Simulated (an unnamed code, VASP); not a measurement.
# Mn in VASP and in the unnamed code

```xyz
1
Lattice="-1.4099 1.4099 1.4099 1.4099 -1.4099 1.4099 1.4099 1.4099 -1.4099" Properties=species:S:1:pos:R:3 pbc="T T T"
Mn    0.0000    0.0000    0.0000
```

Alike in both runs: functional BLYP; k mesh 15 × 15 × 15; occupations fermi-dirac, width 0.1 eV; no spin polarisation.

The unnamed code relaxed the structure, and its values are those at the end. VASP's run is a single point on that final structure, the one shown.

|  | VASP | unnamed code |
| --- | --- | --- |
| version | VASP 6.6.1 | unnamed code |
| potentials or method | VASP PAW PBE potentials, release 64 (Mn_pv) | plane waves (420 eV) with PAW, scalar-relativistic |
| plane-wave cutoff (eV) | 520 | 420 |
| valence electrons in the cell | 13 | 15 |

VASP gave:

| Quantity | Value |
| --- | --- |
| pressure (GPa) | 0.1 |

Q: What did the unnamed code give for the same quantities?

A: Pressure (GPa): 0.0.

The two sets of potentials don't hold the same shells in valence.

Caveats: the PAW data sets were made with another functional, which shifts forces and pressure a little (VASP); the run has no spin polarisation. Spin polarisation is off, so any magnetic state and its effect on volume and gap are missing.

Cost of the runs:

|  | VASP | unnamed code |
| --- | --- | --- |
| wall time | not given | 3.7 s |
| run on | 1 core | 2 threads |
| processor | Intel Xeon Platinum 8375C (Ice Lake) | Arm Neoverse V1 |
| launch command | `mpirun -np 1 vasp_std > vasp.out` | not recorded |

Each time is that of a single run on a host shared with other jobs, which can slow it. The unnamed code's time covers its whole relaxation, of 5 steps. The unnamed code was a development build. These times show the scale of the cost.
